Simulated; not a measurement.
Calculated Sn-119 Mössbauer parameters for ZnO with Sn replacing Zn

Cell: a supercell of ZnO (wurtzite type, P6_3mc) built from a structure deposited in the COD, with the ions relaxed around the defect (PBE).

```cif
data_structure
_symmetry_space_group_name_H-M 'P 1'
_symmetry_Int_Tables_number 1
_cell_length_a 6.4986
_cell_length_b 9.7479
_cell_length_c 10.4114
_cell_angle_alpha 90.000
_cell_angle_beta 90.000
_cell_angle_gamma 120.000
_cell_volume 571.18
loop_
_atom_site_label
_atom_site_type_symbol
_atom_site_fract_x
_atom_site_fract_y
_atom_site_fract_z
_atom_site_occupancy
Sn1 Sn 0.15060 0.23294 0.25786 1
Zn2 Zn 0.16762 0.22153 0.74488 1
Zn3 Zn 0.16690 0.55683 0.24940 1
Zn4 Zn 0.16477 0.55608 0.74845 1
Zn5 Zn 0.16870 0.89147 0.24999 1
Zn6 Zn 0.16614 0.88576 0.75230 1
Zn7 Zn 0.66169 0.22174 0.24959 1
Zn8 Zn 0.66966 0.22479 0.75086 1
Zn9 Zn 0.67907 0.56202 0.24973 1
Zn10 Zn 0.67429 0.55714 0.74798 1
Zn11 Zn 0.65587 0.88088 0.25006 1
Zn12 Zn 0.66363 0.88374 0.74833 1
Zn13 Zn 0.33148 0.11221 0.99426 1
Zn14 Zn 0.34173 0.10444 0.50832 1
Zn15 Zn 0.33803 0.44867 0.98652 1
Zn16 Zn 0.34148 0.44948 0.50638 1
Zn17 Zn 0.33271 0.77746 0.00034 1
Zn18 Zn 0.33296 0.77523 0.49897 1
Zn19 Zn 0.82661 0.10770 0.98787 1
Zn20 Zn 0.82776 0.10615 0.50660 1
Zn21 Zn 0.83493 0.44539 0.00060 1
Zn22 Zn 0.83461 0.44186 0.49698 1
Zn23 Zn 0.83312 0.77752 0.00029 1
Zn24 Zn 0.83705 0.77817 0.49871 1
O25 O 0.32724 0.11463 0.18777 1
O26 O 0.33585 0.10813 0.69710 1
O27 O 0.35790 0.46794 0.17602 1
O28 O 0.33786 0.44757 0.69540 1
O29 O 0.32553 0.77664 0.19016 1
O30 O 0.33222 0.77691 0.68832 1
O31 O 0.79649 0.09570 0.17720 1
O32 O 0.82894 0.10816 0.69559 1
O33 O 0.83357 0.44355 0.19091 1
O34 O 0.83445 0.44346 0.68652 1
O35 O 0.83848 0.78249 0.19028 1
O36 O 0.83678 0.77829 0.68812 1
O37 O 0.17288 0.21885 0.46920 1
O38 O 0.16395 0.22308 0.93744 1
O39 O 0.16957 0.55354 0.43968 1
O40 O 0.16407 0.55728 0.93764 1
O41 O 0.16977 0.88802 0.43952 1
O42 O 0.16661 0.88907 0.94196 1
O43 O 0.66765 0.21837 0.43975 1
O44 O 0.66496 0.22504 0.94007 1
O45 O 0.66970 0.55531 0.43965 1
O46 O 0.67459 0.55789 0.93706 1
O47 O 0.66705 0.88736 0.44004 1
O48 O 0.66248 0.88353 0.93749 1
```

Atoms are numbered from 1 in the order listed; like atoms form one site, named after its first atom.

Level of theory: DFT, r2SCAN, plane waves and PAW, scalar-relativistic, 500 eV cutoff, Γ-centred 3×2×2 k-points, Fermi–Dirac smearing 0.01 eV.

Isomer shifts (against SnO₂) follow from the electron density at the nucleus, δ = α(ρ − ρ₀), with α = 0.093 mm s⁻¹ a₀³ and ρ₀ = 183072.84 a₀⁻³ from a line fitted to 8 measured compounds at this level of theory (rms miss 0.14 mm/s). ΔE_Q = ½eQV_zz(1 + η²/3)^½ with Q = -0.132 b for the 23.9 keV state.

(1) Where do the absorption lines lie?

## Answers

(1) Sn (1 atom a cell): δ = 2.86, |ΔE_Q| = 0.19 mm/s, a doublet too narrow to resolve, seen as one line at 2.86 mm/s.

The defect repeats with the cell of 48 atoms, so it feels its images: sites between two images don't show the values beside a lone defect, and zeros or small values of η there can come from the images' arrangement. Without spin–orbit coupling (the program notes it for Sn) the gradients can shift by some per cent, and by up to a factor of two, as the program warns. With these PAW files V_zz is typically within 2 to 3 % of all-electron values, but misses above 10 % occur on Sn.

Time and hardware: a run of the calculation behind this (48 atoms in its input) took 57 s of wall time on 4 threads of Intel Xeon 6975P-C (Granite Rapids), with a peak memory of 4.9 GiB. Launch command: `dft run input.yaml --threads 4 --pin off --max-ram 8192MiB --backend cpu --events-out ev --progress --plain --runs-dir out`. The host was shared, and the program was a development build.
